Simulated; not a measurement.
Method: DFT PBE, scalar-relativistic, plane waves, PAW. Cutoff 420 eV, Γ-centred meshes of about 0.25 Å⁻¹ or finer for metals and 0.3 Å⁻¹ for insulators (2π included), Gaussian smearing. No spin polarisation.

These are static total energies at zero pressure.

Compare these two cells of Na₃GeBH₂, each relaxed at this level.

1.

```xyz
7
Lattice="6.6198 0.0000 0.0000 -3.3099 5.7329 0.0000 0.0000 0.0000 3.6564" Properties=species:S:1:pos:R:3 pbc="T T T"
Na    3.3099    0.0000    1.8282
Na   -1.6549    2.8664    1.8282
Na    1.6549    2.8664    1.8282
Ge    0.0000    0.0000    1.8282
B     0.0000    0.0000    0.0000
H     0.0000    3.8219    3.1236
H     3.3099    1.9110    0.5328
```

2.

```xyz
7
Lattice="6.9860 0.0000 0.0000 -3.4930 6.0501 0.0000 0.0000 0.0000 3.7266" Properties=species:S:1:pos:R:3 pbc="T T T"
Na    2.8619    0.0000    0.0000
Na   -1.4310    2.4785    0.0000
Na    2.0621    3.5716    0.0000
Ge    0.0000    0.0000    1.8633
B     0.0000    0.0000    0.0000
H     0.0000    4.0334    0.0000
H     3.4930    2.0167    0.0000
```

Question: Which form is favoured at zero pressure, and by what margin per atom?

Answer: Cell 2 is lower, by 19 meV/atom. Cell 1 has space group P-3m1 (No. 164), 19.8 Å³/atom and a gap of 0.04 eV on its mesh; cell 2 has space group P-62m (No. 189), 22.5 Å³/atom and no gap. The lower one is the more open, so pressure narrows the difference. Even the lower one lies +0.24 eV/atom against the reference forms of the elements (uncorrected), so neither is stable at this level. In cell 1, Na has 2 H at 2.31 Å; Ge is surrounded by 2 B at 1.83 Å; around B lie 2 Ge at 1.83 Å; H is surrounded by 3 Na at 2.31 Å. In cell 2, Na is surrounded by 2 H at 2.11 Å; around Ge lie 2 B at 1.86 Å; around B lie 2 Ge at 1.86 Å; H has 3 Na at 2.11 Å. Both come from trial cells of a structure search, whose lowest cell (Cm, 17.2 Å³/atom) lies 261 meV/atom below the lower of the two.

The zero gap of P-62m may come from the functional, which often closes small gaps, or the cell may be a true semimetal. With hydrogen, zero-point motion can shift such differences by 10 meV/atom or more. Small gaps are read on the mesh alone, and bands can cross between its points. Cells relaxed within their symmetry can be saddle points. Some structure types and database cells were kept out of the candidates from the start, so a known form may be missing.

Time and hardware: 3 of the runs behind this (PBE cell relaxation; inputs of 7 atoms) needed 66 s to 4.1 min of wall time each, on one thread of Intel Xeon at 2.7 GHz. Launch command: `dft run input.yaml --threads 1 --pin off --max-ram 2560MiB --backend cpu --events-out ev --progress --plain --runs-dir out`. The hosts were shared with other jobs. The program was a development build.
